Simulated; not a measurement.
The calculation used DFT PBE, scalar-relativistic, plane waves, PAW. All cells share a 420 eV cutoff and Γ-centred k meshes spaced at most about 0.3 Å⁻¹ (about 0.25 or finer for metals, 2π included). Spin is collinear in cells that carry moments; the others ran without spin or lost their moments.

All energies are static (0 K, no zero-point motion).

Task: Order these relaxed structures of Mg₄TiN by energy, lowest first, with the energy over the lowest of them.
A.
(parallel moments up to 0.8 μB)
```
Mg Ti N
1.0
     2.85976    0.00000    0.00000
     0.00000    2.85976    0.00000
     0.00000    0.00000   13.24285
Mg Ti N
4 1 1
Direct
  0.50000 0.50000 0.40885
  0.50000 0.50000 0.82579
  0.50000 0.50000 0.17421
  0.50000 0.50000 0.59115
  0.00000 0.00000 0.00000
  0.00000 0.00000 0.50000
```

B.
(parallel moments up to 2.2 μB)
```
Mg Ti N
1.0
     0.00000    4.35263    4.35263
     4.35263    0.00000    4.35263
     4.35263    4.35263    0.00000
Mg Ti N
4 1 1
Direct
  0.86260 0.37913 0.37913
  0.37913 0.86260 0.37913
  0.37913 0.37913 0.86260
  0.37913 0.37913 0.37913
  0.75000 0.75000 0.75000
  0.25000 0.25000 0.25000
```

C.
(no moments)
```
Mg Ti N
1.0
     4.82601    0.00000    0.00000
    -2.41301    4.17945    0.00000
     0.00000    0.00000    5.33149
Mg Ti N
4 1 1
Cartesian
  0.0000 2.7863 4.0078
  0.0000 2.7863 1.3237
  2.4130 1.3931 4.0078
  2.4130 1.3931 1.3237
  0.0000 0.0000 0.0000
  0.0000 0.0000 2.6657
```

Result: A (0 meV/atom), B (273 meV/atom), C (547 meV/atom). Forms: A P4/mmm; B F-43m; C P6/mmm. Counting Mg or Ti atoms around N (for each partner element, those within 1.25 times its shortest distance or 1.15 times the sum of covalent radii, where it is the nearest in units of that sum or under 1.3): A has N 8; B has N 4; C has N 2. All come from invented guesses. Even the lowest of the cells shown lies +0.18 eV/atom against the elements.

Another magnetic order may lie lower. Cells relaxed within their symmetry can be saddle points. Some candidate types were left out of the draw beforehand, so a known form may be missing.
